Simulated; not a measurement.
Structures of KGe: which is lowest?

Plane-wave DFT with scalar-relativistic PAW potentials, cutoff 420 eV, Γ-centred meshes chosen by cell and gap, Gaussian smearing with energies taken to zero width. Every cell was relaxed (cell and atoms) in a run of its own, within the symmetry of its start. Functional: PBE.

Relaxed structures (starts from databases or built by putting these elements on another compound's sites):
A. P4/mmm, 2 atoms in the computed cell, a = 3.180 Å, c = 5.463 Å; sites (symmetry × multiplicity) K 4/mmm × 1, Ge 4/mmm × 1; start: built
B. Pm-3m, 2 atoms in the computed cell, a = 3.952 Å; sites (symmetry × multiplicity) K m-3m × 1, Ge m-3m × 1; start: built

Question: Rank them by energy. Could pressure change the order?

Answer:
| structure | group | E − E(lowest) (meV/atom) | V (Å³/atom) | gap on mesh (eV) |
| --- | --- | --- | --- | --- |
| A | P4/mmm | 0.0 | 27.61 | 0.00 |
| B | Pm-3m | 100 | 30.87 | 0.00 |

A is lowest, 100 meV/atom under B. The lowest is also the densest of these, so pressure wouldn't bring one of the others in at first order. Other structures may lie lower than all of these, and vibrations aren't counted.

Cost: of two timed runs behind this (PBE cell relaxation; inputs of 2 atoms), the shorter took 36 s of wall time and the longer 3.5 min, on one thread of Arm Neoverse V1. The hosts were shared, so the times are rough. The program was a development build.
